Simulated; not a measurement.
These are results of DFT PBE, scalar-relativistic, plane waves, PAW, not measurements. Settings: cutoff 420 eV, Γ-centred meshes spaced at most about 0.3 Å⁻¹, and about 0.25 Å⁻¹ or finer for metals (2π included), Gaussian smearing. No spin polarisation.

These are static total energies at zero pressure.

Two forms of Sc4GeSe were relaxed alike.

A.

```cif
data_structure
_symmetry_space_group_name_H-M 'P4/m'
_symmetry_Int_Tables_number 83
_cell_length_a 6.4314
_cell_length_b 6.4314
_cell_length_c 5.0353
_cell_angle_alpha 90.000
_cell_angle_beta 90.000
_cell_angle_gamma 90.000
_cell_volume 208.27
loop_
_atom_site_label
_atom_site_type_symbol
_atom_site_symmetry_multiplicity
_atom_site_Wyckoff_symbol
_atom_site_fract_x
_atom_site_fract_y
_atom_site_fract_z
_atom_site_occupancy
Sc1 Sc 4 k 0.34640 0.80983 0.50000 1
Ge1 Ge 1 a 0.00000 0.00000 0.00000 1
Se1 Se 1 b 0.00000 0.00000 0.50000 1
```

B.

```cif
data_structure
_symmetry_space_group_name_H-M 'P4/mmm'
_symmetry_Int_Tables_number 123
_cell_length_a 4.9125
_cell_length_b 4.9125
_cell_length_c 8.0493
_cell_angle_alpha 90.000
_cell_angle_beta 90.000
_cell_angle_gamma 90.000
_cell_volume 194.25
loop_
_atom_site_label
_atom_site_type_symbol
_atom_site_symmetry_multiplicity
_atom_site_Wyckoff_symbol
_atom_site_fract_x
_atom_site_fract_y
_atom_site_fract_z
_atom_site_occupancy
Sc1 Sc 2 f 0.50000 0.00000 0.00000 1
Sc2 Sc 2 g 0.00000 0.00000 0.31983 1
Ge1 Ge 1 a 0.00000 0.00000 0.00000 1
Se1 Se 1 d 0.50000 0.50000 0.50000 1
```

Problem. Which is lower in energy, and by how much?

Solution. B is lower, by 52 meV/atom. A has space group P4/m (No. 83), 34.7 Å³/atom and no gap on its mesh; B has space group P4/mmm (No. 123), 32.4 Å³/atom and no gap. Counting Ge or Se atoms around Sc (for each partner element, those within 1.25 times its shortest distance or 1.15 times the sum of covalent radii, where it is the nearest in units of that sum or under 1.3; a plus sign parts groups by distance over the sum of covalent radii; a slash parts the counts of unlike sites), A has Sc 1+2 and B has Sc 2/1+4. The denser one is the lower, and pressure would at first widen the difference. Even the lower one lies +0.50 eV/atom against the reference forms of the elements (uncorrected), so neither is stable at this level. In A, Sc is surrounded by 1 Se at 2.54 Å, 3 Sc at 3.14–3.15 Å, 2 Ge at 3.58 Å and 2 Sc at 3.59 Å; around Ge lie 2 Se at 2.52 Å; around Se lie 2 Ge at 2.52 Å and 4 Sc at 2.54 Å. In B, Sc on a site of symmetry mmm has 2 Ge at 2.46 Å and 8 Sc at 3.47–3.56 Å; around Ge lie 6 Sc at 2.46–2.57 Å; Se is surrounded by 8 Sc at 3.76 Å; 1 more site not described. Both come from invented guesses. The lowest form computed isn't among them: it has space group I422 (No. 97), 20.8 Å³/atom and lies 1.23 eV/atom below the best shown.

Cells relaxed within their symmetry can be saddle points. Some structure types and database cells were kept out of the candidates from the start, so a known form may be missing.
